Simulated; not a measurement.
The calculation used DFT PBE, scalar-relativistic, plane waves, PAW. Settings: cutoff 420 eV, Γ-centred meshes spaced at most about 0.3 Å⁻¹ (2π included), Gaussian smearing. No spin polarisation.

These are static total energies at zero pressure.

**Question.** Which of these relaxed structures of Ba₃Bi₂ is the lowest in energy?
A.

Space group R32:H (No. 155). a = 8.701 Å, b = 8.701 Å, c = 12.771 Å, α = 90.00°, β = 90.00°, γ = 120.00°
```tsv
atom	site	symmetry	x	y	z
Ba	9d	.2	0.0000	0.2895	0.0000
Bi	6c	3.	0.3333	0.6667	0.8679
```

B.

Space group P4bm (No. 100). a = 9.738 Å, b = 9.738 Å, c = 4.656 Å, α = 90.00°, β = 90.00°, γ = 90.00°
```tsv
atom	site	symmetry	x	y	z
Ba	4c	..m	0.8669	0.6331	0.9964
Ba	2a	4..	0.0000	0.0000	0.5584
Bi	4c	..m	0.6689	0.8311	0.4768
```

**Answer.** B. The other, A, lies 93 meV/atom higher. Counting all near atoms (those within 1.25 times the shortest distance at each site; a plus sign parts nearer from farther groups; a slash parts the counts of unlike sites): B has Ba 4+4/7+2, Bi 8; A has Ba 4+4, Bi 6. Origin: A, invented; B, invented, then shaken at random and relaxed again. The lowest form computed isn't among them: it has space group P-3m1 (No. 164), 47.4 Å³/atom and lies 50 meV/atom below the best shown.

These runs have no spin–orbit coupling, which can matter for Bi. Cells relaxed within their symmetry can be saddle points. Some candidate types were left out of the draw beforehand, so a known form may be missing.
